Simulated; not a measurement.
# Relaxation of Zn3Sb2

Aim: in Zn3Sb2, a borrowed structure type, volume estimated, relax cell and atoms, then read levels, charges and fields where it ends.

Method: DFT, LDA, no spin polarisation, plane waves, PAW.

**1. Geometry**

Cell: a = 4.584 Å, b = 4.585 Å, c = 7.247 Å, α = 89.99°, β = 89.99°, γ = 120.01°. First neighbours, in Å: Zn1: 4 Sb at 2.72 to 3.02, 1 Zn at 3.09; Zn2: 4 Sb at 2.74 to 3.04, 1 Zn at 3.09; Sb3: 7 Zn at 2.74 to 3.14; Sb4: 4 Zn at 2.72 to 2.90; Zn5: 6 Sb at 2.99 to 3.22.

Coordinates:

```
CELL_PARAMETERS angstrom
4.58406 -0.00077 0.00027
-2.29270 3.97036 0.00046
0.00042 0.00108 7.24721
ATOMIC_POSITIONS crystal
Zn 0.35840 0.70573 0.63931
Zn 0.67474 0.33192 0.38499
Sb 0.29878 0.66220 0.22384
Sb 0.66494 0.34961 0.76543
Zn 0.99496 0.01211 0.01684
```

The first density is read from a saved solution for the starting cell.

**2. The relaxation**

Contents of input.yaml:

```yaml
crystal:
  lattice:
    - [4.58406459, -0.00077276, 0.00026726]
    - [-2.29270096, 3.97036258, 0.00045845]
    - [0.00042242, 0.00108107, 7.24720935]
  atoms:
    - { symbol: Zn, position: [0.3584, 0.705732, 0.639313] }
    - { symbol: Zn, position: [0.674737, 0.331917, 0.384994] }
    - { symbol: Sb, position: [0.298778, 0.662198, 0.223845] }
    - { symbol: Sb, position: [0.664942, 0.34961, 0.765433] }
    - { symbol: Zn, position: [0.994957, 0.012113, 0.016844] }
kpoints:
  mp_grid: { grid: [5, 5, 3], shift: [0.0, 0.0, 0.5] }
magnetization:
  spin_polarized: false
scf:
  occupations: { method: fermi_dirac }
  lower_state_search: "off"
hamiltonian:
  pseudopotentials: { kind: paw }
  xc: lda
basis:
  ecutwfc: 420
  fft_grid_basis: typed
relax:
  max_steps: 40
  cell: { p_target: 0.0 }
output:
  forces: true
  stress: true
  eigenvalues: true
  populations: true
  elf: true
  write_potential: true
  volumetric_format: npy
  dos:
    e_range: [-12, 8]
    de: 0.05
    projected: { site_lists: { Sb: [Sb], Zn: [Zn] } }
  bader: false
checkpoint:
  read: saved_state
```

Started as:

```console
$ dft run input.yaml --threads 2 --pin off --max-ram 3584MiB --backend cpu --events-out ev --progress --plain --runs-dir out
```

The log of the run (excerpt; [...] marks lines left out):

```text
Warning: RAYON_NUM_THREADS=2 ignored (pool sized by the plan → 2); use --threads N
[...]
Pseudopotentials: kind: paw
Pseudopotential: Zn, paw, valence charge 12, recommended cutoff 420 eV (normal), Zn.paw
Pseudopotential: Sb, paw, valence charge 15, recommended cutoff 420 eV (normal), Sb.paw
Functional definition: SPW92
[...]
Crystal: 5 atoms, lattice volume = 131.889 Å³
Basis set: ecut = 420 eV, 2599 PW (Γ)
Bands: 40, of which v1, the nominal top of the filled ones, is band 33 counted from 1 (32 counted from 0)
Symmetry: 1 space group operations
Space group: P1 (ITA 1), of the structure as read, at distance tolerance 5.1e-5 Å
k-points: 38 of 75 (time reversal used)
[...]
SCF iter   1: F=—  HF=-22408.937100 eV  |F-HF|=—  |Δ(HF+E_count)|=         —  Δρ=5.76e-4  dr2=3.09e-4  ethr=9.08e-7  ⟨swp⟩=2.9  Hψ=10377  notcnv=0
[...]
relax step   1: F+E_penalty+E_count = -22408.93724406 eV  Δ(F+E_penalty+E_count) = +0.000e0 eV  max|allowed force component| = 2.128e-1 eV/Å  Δτ_max = 0.0000 Å  P = -7.925 GPa  Ω = 131.889 Å³  (6 SCF iters, dr2 threshold 1.00e-7 eV, accepted)
[...]
relax step   6: F+E_penalty+E_count = -22409.98402480 eV  Δ(F+E_penalty+E_count) = -2.298e-3 eV  max|allowed force component| = 2.730e-2 eV/Å  Δτ_max = 0.0146 Å  P = -0.025 GPa  Ω = 103.866 Å³  energy of the carried Pulay correction = +6.026e-3 eV  (5 SCF iters, dr2 threshold 2.95e-7 eV, accepted)
[...]
relax step   7: F+E_penalty+E_count = -22409.98817894 eV  Δ(F+E_penalty+E_count) = -4.154e-3 eV  max|allowed force component| = 1.578e-1 eV/Å  Δτ_max = 0.0612 Å  P = +0.183 GPa  Ω = 103.363 Å³  energy of the carried Pulay correction = +6.147e-3 eV  (7 SCF iters, dr2 threshold 1.41e-7 eV, accepted)
[...]
SCF iter   4: F=—  HF=-22409.993304 eV  |F-HF|=—  |Δ(HF+E_count)|=   2.16e-5  Δρ=7.97e-5  dr2=4.98e-6  ethr=9.14e-8  ⟨swp⟩=3.9  Hψ=4132  notcnv=0
```

**3. More of the same log**

The log, continued:

```text
SCF iter   5: F=-22409.993301 eV  HF=-22409.993301 eV  |F-HF|=8.48e-8  |Δ(HF+E_count)|=   2.26e-6  Δρ=1.47e-5  dr2=1.64e-7  ethr=7.58e-10  ⟨swp⟩=14.3  Hψ=18611  notcnv=0
SCF 8 converged in 5 iterations: F = -22409.993301 eV  dr2 = 1.64e-7
relax step   8: F+E_penalty+E_count = -22409.99330132 eV  Δ(F+E_penalty+E_count) = -5.122e-3 eV  max|allowed force component| = 5.438e-2 eV/Å  Δτ_max = 0.0307 Å  P = +0.029 GPa  Ω = 103.586 Å³  energy of the carried Pulay correction = +6.093e-3 eV  (5 SCF iters, dr2 threshold 5.00e-7 eV, accepted)
Crystal: 5 atoms, lattice volume = 103.392 Å³
iter 1 solved again at ethr=2.60e-6 eV; its pass at ethr=3.10e-3 eV (dr2=1.71e-3 eV) is discarded
SCF iter   1: F=—  HF=-22410.000743 eV  |F-HF|=—  |Δ(HF+E_count)|=         —  Δρ=1.48e-3  dr2=1.68e-3  ethr=2.60e-6  ⟨swp⟩=3.0  Hψ=12042  notcnv=0
preconditioner: auto → LDOS  [metal: Δε(μ)=0.017 eV  Ē_g=16.898 eV  σ=0.100 eV  W_gap=0.04  n_scr=32 (ndim 8)  ℏωp=29.7 eV  f_vac=0.011  D(μ)=1.24/eV (n_scr^D=2)  β→1.0]
SCF iter   2: F=—  HF=-22410.000407 eV  |F-HF|=—  |Δ(HF+E_count)|=   3.36e-4  Δρ=3.21e-4  dr2=1.43e-4  ethr=2.55e-6  ⟨swp⟩=2.0  Hψ=2412  notcnv=0
SCF iter   3: F=—  HF=-22410.000370 eV  |F-HF|=—  |Δ(HF+E_count)|=   3.67e-5  Δρ=1.56e-4  dr2=3.92e-5  ethr=2.17e-7  ⟨swp⟩=3.2  Hψ=3537  notcnv=0
SCF iter   4: F=—  HF=-22410.000356 eV  |F-HF|=—  |Δ(HF+E_count)|=   1.40e-5  Δρ=4.16e-5  dr2=2.20e-6  ethr=5.93e-8  ⟨swp⟩=2.5  Hψ=3342  notcnv=0
SCF iter   5: F=-22410.000355 eV  HF=-22410.000355 eV  |F-HF|=3.40e-7  |Δ(HF+E_count)|=   8.14e-7  Δρ=1.80e-5  dr2=2.49e-7  ethr=6.43e-10  ⟨swp⟩=17.0  Hψ=19986  notcnv=0
SCF 9 converged in 5 iterations: F = -22410.000355 eV  dr2 = 2.49e-7
relax step   9: F+E_penalty+E_count = -22410.00035499 eV  Δ(F+E_penalty+E_count) = -7.054e-3 eV  max|allowed force component| = 3.887e-2 eV/Å  Δτ_max = 0.0349 Å  P = +0.008 GPa  Ω = 103.392 Å³  energy of the carried Pulay correction = +6.140e-3 eV  (5 SCF iters, dr2 threshold 4.24e-7 eV, accepted)
Crystal: 5 atoms, lattice volume = 103.299 Å³
Basis set: ecut = 420 eV, 2021 PW (Γ)
iter 1 solved again at ethr=9.77e-7 eV; its pass at ethr=3.10e-3 eV (dr2=6.45e-4 eV) is discarded
SCF iter   1: F=—  HF=-22410.001663 eV  |F-HF|=—  |Δ(HF+E_count)|=         —  Δρ=8.84e-4  dr2=5.08e-4  ethr=9.77e-7  ⟨swp⟩=4.0  Hψ=11363  notcnv=0
preconditioner: auto → Kerker (q_TF=auto, 2.532 Å⁻¹)  [metal: Δε(μ)=0.074 eV  Ē_g=16.900 eV  σ=0.100 eV  W_gap=0.18  n_scr=30 (ndim 8)  ℏωp=29.7 eV  f_vac=0.010  D(μ)=1.17/eV (n_scr^D=2)]
SCF iter   2: F=—  HF=-22410.001589 eV  |F-HF|=—  |Δ(HF+E_count)|=   7.37e-5  Δρ=5.43e-4  dr2=2.16e-4  ethr=7.69e-7  ⟨swp⟩=1.0  Hψ=1520  notcnv=0
SCF iter   3: F=—  HF=-22410.001558 eV  |F-HF|=—  |Δ(HF+E_count)|=   3.13e-5  Δρ=1.23e-4  dr2=9.84e-6  ethr=3.28e-7  ⟨swp⟩=2.0  Hψ=2667  notcnv=0
SCF iter   4: F=—  HF=-22410.001558 eV  |F-HF|=—  |Δ(HF+E_count)|=   4.43e-7  Δρ=7.20e-5  dr2=3.80e-6  ethr=1.49e-8  ⟨swp⟩=3.7  Hψ=3891  notcnv=0
SCF iter   5: F=—  HF=-22410.001557 eV  |F-HF|=—  |Δ(HF+E_count)|=   9.93e-7  Δρ=2.81e-5  dr2=6.49e-7  ethr=5.75e-9  ⟨swp⟩=3.2  Hψ=3750  notcnv=0
SCF iter   6: F=—  HF=-22410.001556 eV  |F-HF|=—  |Δ(HF+E_count)|=   1.90e-7  Δρ=1.12e-5  dr2=1.26e-7  ethr=9.83e-10  ⟨swp⟩=2.4  Hψ=3155  notcnv=0
SCF iter   7: F=-22410.001556 eV  HF=-22410.001556 eV  |F-HF|=7.43e-8  |Δ(HF+E_count)|=   1.86e-9  Δρ=7.80e-6  dr2=4.57e-8  ethr=1.43e-10  ⟨swp⟩=14.2  Hψ=15797  notcnv=0
SCF 10 converged in 7 iterations: F = -22410.001556 eV  dr2 = 4.57e-8
relax step  10: F+E_penalty+E_count = -22410.00155632 eV  Δ(F+E_penalty+E_count) = -1.201e-3 eV  max|allowed force component| = 3.185e-2 eV/Å  Δτ_max = 0.0281 Å  P = +0.006 GPa  Ω = 103.299 Å³  energy of the carried Pulay correction = +6.163e-3 eV  (7 SCF iters, dr2 threshold 9.44e-8 eV, accepted)
Crystal: 5 atoms, lattice volume = 103.382 Å³
Basis set: ecut = 420 eV, 2025 PW (Γ)
iter 1 solved again at ethr=4.39e-7 eV; its pass at ethr=3.10e-3 eV (dr2=2.90e-4 eV) is discarded
SCF iter   1: F=—  HF=-22410.002315 eV  |F-HF|=—  |Δ(HF+E_count)|=         —  Δρ=5.80e-4  dr2=2.51e-4  ethr=4.39e-7  ⟨swp⟩=4.0  Hψ=10238  notcnv=0
preconditioner: auto → LDOS  [metal: Δε(μ)=0.070 eV  Ē_g=16.899 eV  σ=0.100 eV  W_gap=0.17  n_scr=30 (ndim 8)  ℏωp=29.7 eV  f_vac=0.010  D(μ)=1.23/eV (n_scr^D=2)  β→1.0]
SCF iter   2: F=—  HF=-22410.002273 eV  |F-HF|=—  |Δ(HF+E_count)|=   4.18e-5  Δρ=2.42e-4  dr2=6.63e-5  ethr=3.80e-7  ⟨swp⟩=2.0  Hψ=2775  notcnv=0
SCF iter   3: F=—  HF=-22410.002252 eV  |F-HF|=—  |Δ(HF+E_count)|=   2.10e-5  Δρ=8.39e-5  dr2=8.65e-6  ethr=1.00e-7  ⟨swp⟩=3.4  Hψ=3946  notcnv=0
SCF iter   4: F=—  HF=-22410.002249 eV  |F-HF|=—  |Δ(HF+E_count)|=   3.15e-6  Δρ=1.50e-5  dr2=2.71e-7  ethr=1.31e-8  ⟨swp⟩=2.1  Hψ=2840  notcnv=0
SCF iter   5: F=-22410.002248 eV  HF=-22410.002248 eV  |F-HF|=4.25e-8  |Δ(HF+E_count)|=   1.28e-7  Δρ=8.48e-6  dr2=4.76e-8  ethr=1.72e-10  ⟨swp⟩=14.8  Hψ=17114  notcnv=0
SCF 11 converged in 5 iterations: F = -22410.002248 eV  dr2 = 4.76e-8
relax step  11: F+E_penalty+E_count = -22410.00224844 eV  Δ(F+E_penalty+E_count) = -6.921e-4 eV  max|allowed force component| = 1.078e-2 eV/Å  Δτ_max = 0.0151 Å  P = -0.018 GPa  Ω = 103.382 Å³  energy of the carried Pulay correction = +6.143e-3 eV  (5 SCF iters, dr2 threshold 1.14e-7 eV, accepted)
Crystal: 5 atoms, lattice volume = 103.309 Å³
iter 1 solved again at ethr=9.06e-8 eV; its pass at ethr=3.10e-3 eV (dr2=5.98e-5 eV) is discarded
SCF iter   1: F=—  HF=-22410.002394 eV  |F-HF|=—  |Δ(HF+E_count)|=         —  Δρ=2.74e-4  dr2=5.43e-5  ethr=9.06e-8  ⟨swp⟩=4.0  Hψ=10101  notcnv=0
preconditioner: auto → Kerker (q_TF=auto, 2.532 Å⁻¹)  [metal: Δε(μ)=0.078 eV  Ē_g=16.900 eV  σ=0.100 eV  W_gap=0.19  n_scr=30 (ndim 8)  ℏωp=29.7 eV  f_vac=0.010  D(μ)=1.22/eV (n_scr^D=2)]
SCF iter   2: F=—  HF=-22410.002382 eV  |F-HF|=—  |Δ(HF+E_count)|=   1.11e-5  Δρ=1.66e-4  dr2=2.16e-5  ethr=8.23e-8  ⟨swp⟩=1.0  Hψ=1520  notcnv=0
SCF iter   3: F=—  HF=-22410.002380 eV  |F-HF|=—  |Δ(HF+E_count)|=   2.47e-6  Δρ=4.64e-5  dr2=1.79e-6  ethr=3.27e-8  ⟨swp⟩=2.0  Hψ=2774  notcnv=0
SCF iter   4: F=—  HF=-22410.002379 eV  |F-HF|=—  |Δ(HF+E_count)|=   8.94e-7  Δρ=2.13e-5  dr2=3.67e-7  ethr=2.71e-9  ⟨swp⟩=3.4  Hψ=3499  notcnv=0
SCF iter   5: F=—  HF=-22410.002379 eV  |F-HF|=—  |Δ(HF+E_count)|=   7.68e-8  Δρ=1.32e-5  dr2=1.47e-7  ethr=5.56e-10  ⟨swp⟩=3.1  Hψ=3572  notcnv=0
SCF iter   6: F=—  HF=-22410.002379 eV  |F-HF|=—  |Δ(HF+E_count)|=   5.00e-8  Δρ=3.73e-6  dr2=1.59e-8  ethr=2.23e-10  ⟨swp⟩=2.1  Hψ=2781  notcnv=0
SCF iter   7: F=-22410.002379 eV  HF=-22410.002379 eV  |F-HF|=9.25e-9  |Δ(HF+E_count)|=   1.34e-9  Δρ=2.59e-6  dr2=6.07e-9  ethr=1.37e-11  ⟨swp⟩=12.5  Hψ=14455  notcnv=0
SCF 12 converged in 7 iterations: F = -22410.002379 eV  dr2 = 6.07e-9
relax step  12: F+E_penalty+E_count = -22410.00237898 eV  Δ(F+E_penalty+E_count) = -1.305e-4 eV  max|allowed force component| = 5.324e-3 eV/Å  Δτ_max = 0.0080 Å  P = +0.008 GPa  Ω = 103.309 Å³  energy of the carried Pulay correction = +6.160e-3 eV  (7 SCF iters, dr2 threshold 9.04e-9 eV, accepted)
Initial wavefunctions: pseudopotential atomic-orbital guess (no wavefunctions were taken with the density)
iter 1 solved again at ethr=4.10e-7 eV; its pass at ethr=3.10e-3 eV (dr2=2.71e-4 eV) is discarded
SCF iter   1: F=—  HF=-22409.998190 eV  |F-HF|=—  |Δ(HF+E_count)|=         —  Δρ=1.63e-4  dr2=4.65e-6  ethr=4.10e-7  ⟨swp⟩=2.9  Hψ=10510  notcnv=0
preconditioner: auto → LDOS  [metal: Δε(μ)=0.078 eV  Ē_g=16.901 eV  σ=0.100 eV  W_gap=0.19  n_scr=30 (ndim 8)  ℏωp=29.7 eV  f_vac=0.010  D(μ)=1.22/eV (n_scr^D=2)  β→1.0]
SCF iter   2: F=—  HF=-22409.998201 eV  |F-HF|=—  |Δ(HF+E_count)|=   1.08e-5  Δρ=1.81e-4  dr2=1.93e-5  ethr=7.05e-9  ⟨swp⟩=3.1  Hψ=3494  notcnv=0
SCF iter   3: F=—  HF=-22409.998199 eV  |F-HF|=—  |Δ(HF+E_count)|=   1.94e-6  Δρ=1.82e-4  dr2=1.96e-5  ethr=7.05e-9  ⟨swp⟩=3.2  Hψ=2944  notcnv=0
SCF iter   4: F=—  HF=-22409.998191 eV  |F-HF|=—  |Δ(HF+E_count)|=   8.13e-6  Δρ=7.68e-5  dr2=3.49e-6  ethr=7.05e-9  ⟨swp⟩=2.1  Hψ=2337  notcnv=0
SCF iter   5: F=—  HF=-22409.998189 eV  |F-HF|=—  |Δ(HF+E_count)|=   1.68e-6  Δρ=1.66e-5  dr2=1.61e-7  ethr=5.28e-9  ⟨swp⟩=2.0  Hψ=2115  notcnv=0
SCF iter   6: F=—  HF=-22409.998189 eV  |F-HF|=—  |Δ(HF+E_count)|=   8.26e-8  Δρ=1.90e-6  dr2=1.99e-9  ethr=2.43e-10  ⟨swp⟩=2.0  Hψ=2173  notcnv=0
SCF iter   7: F=-22409.998189 eV  HF=-22409.998189 eV  |F-HF|=4.00e-11  |Δ(HF+E_count)|=  8.37e-10  Δρ=1.95e-7  dr2=4.00e-11  ethr=1.00e-12  ⟨swp⟩=5.6  Hψ=8840  notcnv=0
SCF 13 converged in 7 iterations: F = -22409.998189 eV  dr2 = 4.00e-11
relax step  13: F+E_penalty+E_count = -22409.99818923 eV  Δ(F+E_penalty+E_count) = +4.190e-3 eV  max|allowed force component| = 4.508e-3 eV/Å  Δτ_max = 0.0000 Å  P = -0.006 GPa  Ω = 103.309 Å³  stress off target by 3.04e-2 GPa  SCF on the basis re-selected at this cell (its energy is not comparable with the rows above)  (7 SCF iters)
basis re-selected at this cell: Δ(F+E_penalty+E_count) = +4.190e-3 eV, ΔP = -0.015 GPa vs the last step (what re-selecting the basis moved, of the pressure what is left beyond the Pulay correction that the steps carried, after the strain that the cell walked since its last selection, with what the two solves' SCF thresholds leave and, on support functions, any second-order correction that the steps lacked; it is no measure of the basis error at this ecutwfc). The dense FFT grid was sized anew with the basis: this SCF ran on 27×30×48 points, the steps before it on 32×32×50, so part of this shift can come from that change (see relax.cell in the input reference). This SCF's stress stands 3.04e-2 GPa from its target on what of the cell is left free (relax.cell.stress_tol is 5.00e-2 GPa) and its largest allowed force component is 4.51e-3 eV/Å (relax.f_tol is 1.00e-2 eV/Å): within both
SCF converged after 7 iterations
Free energy (F): -22409.998189 eV
Harris-Foulkes:  -22409.998189 eV  (|F-HF|=4.00e-11)
Internal energy: -22409.955307 eV  (E = F + TS)
E sigma→0 (E₀):  -22409.976748 eV
Entropy (-TS):   -0.042882 eV (-8.576 meV/atom)
Fermi energy:    10.339141 eV
--- Per-component energies (eV) ---
  E_band       = -202.486296
  E_kinetic    = 815.316077
  E_local      = -8038.311171  (includes V_loc(G=0)·N_el)
  E_nonlocal   = 2577.353856
  E_hartree    = 3489.271610
  E_xc         = -684.968630
  E_vxc        = -358.515957  (∫ρ·V_xc dr)
  E_paw        = -14117.087233  (= ΣΔE_a)
  E_vpaw       = -2176.870919  (= ΣTr[D̂ρ^β])
  E_aug_tail   = -0.001068  (compensation charges beyond the density's cutoff)
  E_ewald      = -6457.317819
  E_core_change = 5.789071  (= ΣΔE_core)
  E_smearing   = -0.042882  (= −TS)
  E_closure    = -0.000000  (closes the sum)
  Σ components = -22409.998189   (vs F -22409.998189, Δ=0.00e0)
--- Forces (eV/Å), atoms counted from 1 ---
  atom   1  Zn    -0.00154467     0.00062894    -0.00286985
  atom   2  Zn     0.00212113    -0.00154161     0.00292484
  atom   3  Sb    -0.00156189     0.00016947     0.00447267
  atom   4  Sb     0.00144180     0.00131381    -0.00450744
  atom   5  Zn    -0.00045752    -0.00057624    -0.00001548
  max |Σ_I F_I| component: 5.63e-6 eV/Å
--- Stress (GPa, compression-positive) ---
       -0.004433      -0.005178      -0.005357
       -0.005178       0.010579      -0.011606
       -0.005357      -0.011606      -0.025229
  P = ⅓ Tr σ = -0.0064 GPa (-0.064 kbar)
--- Band table (eV; the first three rows and the last of 38) ---
  k-point 0: bands = ["-18.5162", "-18.5160", "-18.5154", "-18.5136", "-18.5027", "-18.5022", "-18.4863", "-18.4856", "-18.4818", "-18.4802", "-1.6478", "-0.2213", "2.2994", "2.3330", "2.3610", "2.3687", "2.4054", "2.6916", "2.7260", "2.7597", "2.8394", "2.8567", "2.8825", "2.9103", "2.9324", "2.9568", "2.9838", "3.7236", "8.6877", "9.6169", "10.5021", "10.7028", "11.2665", "11.6574", "12.2974", "13.2489", "13.9393", "14.2786", "14.7835", "15.2405"]
  k-point 1: bands = ["-18.5158", "-18.5157", "-18.5157", "-18.5140", "-18.5028", "-18.5020", "-18.4863", "-18.4858", "-18.4817", "-18.4801", "-1.1564", "-1.0078", "2.2154", "2.3316", "2.3411", "2.3749", "2.3923", "2.7428", "2.8033", "2.8134", "2.8145", "2.8151", "2.8826", "2.8925", "2.9032", "2.9839", "3.0087", "5.4464", "6.2209", "9.6538", "10.5876", "10.7120", "11.3838", "11.9435", "12.2550", "13.5626", "13.6992", "14.2296", "14.9125", "15.2732"]
  k-point 2: bands = ["-18.5163", "-18.5162", "-18.5154", "-18.5128", "-18.5044", "-18.5004", "-18.4845", "-18.4844", "-18.4802", "-18.4802", "-1.2932", "-0.0098", "2.3071", "2.3738", "2.3873", "2.4120", "2.4753", "2.6396", "2.7450", "2.7787", "2.7944", "2.8276", "2.8660", "2.9122", "2.9314", "2.9703", "3.0043", "4.0898", "6.7442", "8.3177", "9.1671", "9.7413", "10.3496", "11.0329", "13.1562", "13.9561", "14.7368", "14.9989", "15.2681", "15.7864"]
  k-point 37: bands = ["-18.5200", "-18.5189", "-18.5075", "-18.5071", "-18.5028", "-18.5003", "-18.4865", "-18.4853", "-18.4772", "-18.4749", "-0.4516", "0.3895", "2.2756", "2.4005", "2.4686", "2.4823", "2.5095", "2.6333", "2.7303", "2.7824", "2.8086", "2.8483", "2.8842", "2.9224", "2.9446", "2.9863", "3.2520", "4.8992", "6.0611", "6.0955", "7.5713", "8.7020", "9.2284", "10.8854", "11.4503", "13.3017", "13.6857", "14.4290", "15.3699", "15.9368"]
--- Relaxed structure (12 steps of the walk, 12 accepted, 1 SCFs on fresh bases) ---
  F+E_penalty+E_count = -22409.99818923 eV   max|allowed force component| = 4.508e-3 eV/Å   (the final SCF, on the basis selected at the relaxed cell)
  cell:  # Å, volume = 103.3094 Å³
    - [3.9018033376763794, 0.00016893603169824736, 0.0007982485937496021]
    - [-1.9506977869000102, 3.7111995150087718, -0.017352051118183626]
    - [0.0012004096029770474, -0.031000818593110727, 7.1344223705173215]
  atoms:
    - { symbol: Zn, position: [0.3462373609874944, 0.7077487144820604, 0.601936984136145] }
    - { symbol: Zn, position: [0.6504434331432936, 0.31689122078897286, 0.4102245509212092] }
    - { symbol: Sb, position: [0.33127671962010896, 0.678049077607138, 0.22415673300081404] }
    - { symbol: Sb, position: [0.6654119203705562, 0.34648495737217383, 0.7879995943941682] }
    - { symbol: Zn, position: [0.998444565878547, 0.01239602974965475, 0.006111137547663139] }
--- Löwdin populations: 5 sites ---
  site symbol       q [e]
     0     Zn     10.9845
     1     Zn     10.9845
     2     Sb     16.1077
     3     Sb     16.1076
     4     Zn     11.0371
  spilling = 0.011797 (of n_electrons = 66.000000)
```

Run time: 3.8 min. Hardware: 2 threads of Arm Neoverse V1, shared host; peak memory 0.46 GiB.

The steps of the relaxation:

| step | energy from step 1 (eV/cell) | largest force component (eV/Å) | pressure (GPa) | volume (Å³) |
| --- | --- | --- | --- | --- |
| 1 | 0.0000 | 0.2128 | -7.92 | 131.89 |
| 2 | -0.7062 | 0.3818 | -4.17 | 115.66 |
| 3 | -0.9851 | 0.3458 | 0.93 | 103.42 |
| 4 | -1.0347 | 0.1165 | 0.85 | 102.52 |
| 5 | -1.0445 | 0.0687 | -0.11 | 104.01 |
| 6 | -1.0468 | 0.0273 | -0.03 | 103.87 |
| 7 | -1.0509 | 0.1578 | 0.18 | 103.36 |
| 8 | -1.0561 | 0.0544 | 0.03 | 103.59 |
| 9 | -1.0631 | 0.0389 | 0.01 | 103.39 |
| 10 | -1.0643 | 0.0319 | 0.01 | 103.30 |
| 11 | -1.0650 | 0.0108 | -0.02 | 103.38 |
| 12 | -1.0651 | 0.0053 | 0.01 | 103.31 |
| 13 | -1.0609 | 0.0045 | -0.01 | 103.31 |

Step 1 is the start. Step 13 repeats the geometry before on a plane-wave basis chosen anew for that cell, so the energy can jump there without any move; the table keeps such jumps.

| input's cell | before | after | change |
| --- | --- | --- | --- |
| a (Å) | 4.584 | 3.902 | -14.9 % |
| b (Å) | 4.585 | 4.193 | -8.6 % |
| c (Å) | 7.247 | 7.134 | -1.6 % |
| α (°) | 89.99 | 90.46 | +0.47° |
| β (°) | 89.99 | 89.98 | -0.01° |
| γ (°) | 120.01 | 117.72 | -2.29° |
| volume (Å³/atom) | 26.38 | 20.66 | -21.7 % |

The atom that moved most is Zn1, by 0.27 Å, apart from the change of the cell.

**4. States by energy**

States per cell by energy window, from dos.tsv and pdos.tsv (tetrahedra; eV from the Fermi level):

| from | to | total | Sb p | Zn s | Zn d |
| --- | --- | --- | --- | --- | --- |
| -4.5 | -4.0 | 0.96 | 0.55 | 0.23 | 0.06 |
| -4.0 | -3.5 | 0.66 | 0.38 | 0.15 | 0.04 |
| -3.5 | -3.0 | 0.93 | 0.62 | 0.16 | 0.04 |
| -3.0 | -2.5 | 1.01 | 0.72 | 0.15 | 0.03 |
| -2.5 | -2.0 | 1.29 | 0.95 | 0.15 | 0.04 |
| -2.0 | -1.5 | 1.40 | 1.09 | 0.11 | 0.04 |
| -1.5 | -1.0 | 0.98 | 0.76 | 0.07 | 0.03 |
| -1.0 | -0.5 | 0.76 | 0.57 | 0.07 | 0.02 |
| -0.5 | 0.0 | 0.80 | 0.51 | 0.14 | 0.02 |
| 0.0 | 0.5 | 0.86 | 0.44 | 0.23 | 0.02 |
| 0.5 | 1.0 | 0.84 | 0.36 | 0.26 | 0.01 |
| 1.0 | 1.5 | 0.91 | 0.26 | 0.35 | 0.01 |
| 1.5 | 2.0 | 0.81 | 0.22 | 0.27 | 0.01 |
| 2.0 | 2.5 | 0.70 | 0.15 | 0.18 | 0.00 |

**5. Charges**

By element, from the tables in the log (a charge is positive for electrons lost): Löwdin charges also hold the electrons that the projection spills.

| element | atoms | Löwdin charge (e) |
| --- | --- | --- |
| Zn | 3 | +0.96 to +1.02 |
| Sb | 2 | -1.11 |

Löwdin charges rest on a small set of atomic orbitals that misses 1.2 % of the electrons, so they need not add up to the cell's charge and can differ from Bader's even in sign.

(Part 1 of 2 ends here.)
